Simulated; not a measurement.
An ordered 4-atom cell of MgZnO2 on the zincblende lattice (P-4m2), relaxed with r2SCAN in a plane-wave code. It is tetragonal, P-4m2 (No. 115); conventional cell a = 3.240 Å, c = 4.496 Å, 11.80 Å³ an atom. Around Mg lie 4 O at 1.96 Å; around O lie 2 Mg at 1.96 Å and 2 Zn at 1.98 Å; around Zn lie 4 O at 1.98 Å.

The axes x, y and z are those of this cell:
```xyz
4
Lattice="3.2402 0.0000 0.0000 0.0000 3.2402 0.0000 0.0000 0.0000 4.4965" Properties=species:S:1:pos:R:3 pbc="T T T"
Mg    0.0000    0.0000    0.0000
O     0.0000    1.6201    1.1105
Zn    1.6201    1.6201    2.2482
O     1.6201    0.0000    3.3860
```

Unstrained: PBE gives a direct gap of 2.004 eV at Γ. r2SCAN gives a direct gap of 2.516 eV at Γ. With HSE06 the gap is 3.695 eV and direct, at Γ. Meshes: PBE 8×8×6, r2SCAN 8×8×6, HSE06 6×6×4. Strains are changes of length per length. After each strain the atoms were relaxed again with r2SCAN within the symmetry that the strain leaves, so tilts or polar shifts that break it weren't tested; points keep the names that they have in the unstrained zone. The calculation is spin-unpolarised, and the structure need not be a phase that has been made.

(1) Apply uniaxial -0.4 % along x, other directions held. How far does the gap move, against the unstrained cell?

(2) Apply epitaxial +3.03 % in the xy plane, free normal strain -5.04 %. How far does the gap move, against the unstrained cell?

Answers

(1) PBE: the gap goes from 2.004 to 2.007 eV (+0.003 eV); with r2SCAN the top three valence levels at Γ, grouped 2+1 from the top over 151 meV, become 1+1+1 over 166 meV. r2SCAN: the gap goes from 2.516 to 2.520 eV (+0.004 eV). HSE06: the gap goes from 3.695 to 3.701 eV (+0.006 eV). The r2SCAN energy rises by 0.1 meV an atom.

(2) PBE: the gap goes from 2.004 to 1.998 eV (-0.006 eV); with r2SCAN the top three valence levels at Γ, grouped 2+1 from the top over 151 meV, become 1+2 over 32 meV. r2SCAN: the gap goes from 2.516 to 2.514 eV (-0.002 eV). HSE06: the gap goes from 3.695 to 3.656 eV (-0.039 eV). The r2SCAN energy rises by 6.1 meV an atom.

The meshes of the hybrids are coarse, so their gaps aren't converged to the digits shown.

The splittings at Γ are without spin-orbit coupling, which regroups them where it is of like size or larger.

Wall times with 4 atoms in the input: PBE single point (2 runs), 1.2 to 2 s each on 4 threads; r2SCAN single point (3 runs), 2.5 to 12 s each on 2 to 4 threads; PBE band structure, 6.6 s on 2 threads; HSE06 single point (3 runs), 25 s to 2.1 min each on 2 to 4 threads; r2SCAN relaxation, 40 s on 2 threads; PBE relaxation, 65 s on 2 threads. They ran on Intel Xeon Platinum 8259CL (Skylake/Cascade Lake), where recorded. Launch command of the longest: `dft run input.yaml --threads 2 --pin off --max-ram 2211MiB --backend cpu --events-out ev --progress --plain --runs-dir out`. This isn't a like-for-like benchmark. Some hosts were shared, so the times are rough. The program was a development build.
